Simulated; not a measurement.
## Ti, bcc: geometry optimisation

Computed with DFT, PBE, plane waves (420 eV) with PAW, scalar-relativistic.

k-point mesh 13×13×13, Fermi-Dirac smearing 0.1 eV, no spin polarisation. Cell and atoms relax.

Starting structure:

```yaml
crystal:
  lattice:
    - [-1.6404466475, 1.6404466475, 1.6404466475]
    - [1.6404466475, -1.6404466475, 1.6404466475]
    - [1.6404466475, 1.6404466475, -1.6404466475]
  atoms:
    - { symbol: Ti, position: [0.0, 0.0, 0.0] }
hamiltonian:
  xc: pbe
  pseudopotentials:
    kind: paw
    paw:
      Ti: "pseudopotentials/Ti.paw"
basis:
  ecutwfc: 420
  fft_grid_basis: typed
kpoints:
  mp_grid: { grid: [13, 13, 13], shift: [0, 0, 0] }
magnetization:
  spin_polarized: false
scf:
  occupations: { method: fermi_dirac, width: 0.1 }
relax:
  max_steps: 60
  f_tol: 0.01
  cell: {}
```

**Question.** What cell does the relaxation end in?

**Answer.** Im-3m with a = 3.260 Å; 17.33 Å³ per atom against 17.66 at the start (-1.9 %).

**Question.** How much energy does the relaxation gain?

**Answer.** 2.1 meV per atom.

Path of the relaxation (the plane waves are chosen anew near the end, which can shift the energy a little):

| step | E − E(final) (meV/atom) | V (Å³/atom) | P (GPa) | max force (eV/Å) |
| --- | --- | --- | --- | --- |
| 0 | 2.09 | 17.658 | -1.96 | 0.000 |
| 1 | 1.56 | 17.031 | 1.82 | 0.000 |
| 2 | -0.03 | 17.327 | -0.04 | 0.000 |
| 3 | 0.00 | 17.327 | -0.04 | 0.000 |

Timing: the PBE relaxation behind this took 4.5 s (wall time) on one thread (processor not recorded). The program was a development build.
